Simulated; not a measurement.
Structure: Rh2O3 (corundum), at its r2SCAN minimum. Space group R-3c (No. 167), trigonal; conventional cell a = 5.139 Å, c = 13.878 Å, 10.58 Å³ an atom. Around Rh lie 6 O at 2.03–2.06 Å; around O lie 4 Rh at 2.03–2.06 Å.

```cif
data_structure
_symmetry_space_group_name_H-M 'R-3c:H'
_symmetry_Int_Tables_number 167
_cell_length_a 5.1389
_cell_length_b 5.1389
_cell_length_c 13.8783
_cell_angle_alpha 90.000
_cell_angle_beta 90.000
_cell_angle_gamma 120.000
_cell_volume 317.40
loop_
_atom_site_label
_atom_site_type_symbol
_atom_site_symmetry_multiplicity
_atom_site_Wyckoff_symbol
_atom_site_fract_x
_atom_site_fract_y
_atom_site_fract_z
_atom_site_occupancy
Rh1 Rh 12 c 0.66667 0.33333 0.18235 1
O1 O 18 e 0.36681 0.33333 0.08333 1
```

3 runs of a plane-wave code on this cell differ in the functional (and in the settings that go with it). Levels are in eV from each run's valence top; v1 is the last filled band, c1 the first empty one.

Run A, mean stress 0.0 GPa (compression positive):

| point | v2 | v1 | c1 | c2 |
| --- | --- | --- | --- | --- |
| Γ | -0.46 | 0.00 | 1.24 | 1.24 |
| T | -0.96 | -0.96 | 2.01 | 2.01 |
| H₂ | -0.48 | -0.48 | 1.22 | 1.22 |

Run B, mean stress -4.8 GPa (compression positive):

| point | v2 | v1 | c1 | c2 |
| --- | --- | --- | --- | --- |
| Γ | -0.34 | 0.00 | 2.80 | 2.80 |
| T | -0.86 | -0.86 | 3.63 | 3.63 |
| H₂ | -0.40 | -0.40 | 2.82 | 2.82 |

Run C, mean stress -4.6 GPa (compression positive):

| point | v2 | v1 | c1 | c2 |
| --- | --- | --- | --- | --- |
| Γ | -0.32 | 0.00 | 3.59 | 3.59 |
| T | -0.85 | -0.85 | 4.42 | 4.42 |
| H₂ | -0.39 | -0.39 | 3.60 | 3.60 |

Q: Match the runs to r2SCAN, HSE06, PBE0.

A: A is r2SCAN, B is HSE06, C is PBE0. In order of the gap: r2SCAN 0.98, HSE06 2.53, PBE0 3.31 eV. The stress vanishes for r2SCAN, which relaxed the cell.

The values are computed, spin-unpolarised, and not measurements.

Spin-orbit coupling is left out.

The stress of a hybrid is loosely converged in these runs.

The meshes of the hybrids are coarse, so their gaps aren't converged to the digits shown.

Wall time of the runs with 10 atoms in the input: PBE band structure, 8.7 s on 2 threads; r2SCAN single point, 9.9 s on 2 threads; PBE relaxation, 32 s on 2 threads; HSE06 single point, 43 s on one NVIDIA H100 GPU, with 2 threads; r2SCAN relaxation, 44 s on 2 threads; PBE0 single point, 95 s on one NVIDIA H100 GPU, with 2 threads. They ran on 2 threads of AMD EPYC 7R13 (Zen 3), plus one NVIDIA H100 GPU for 2 of the runs. This isn't a like-for-like benchmark. The hosts were shared, and the program was a development build.
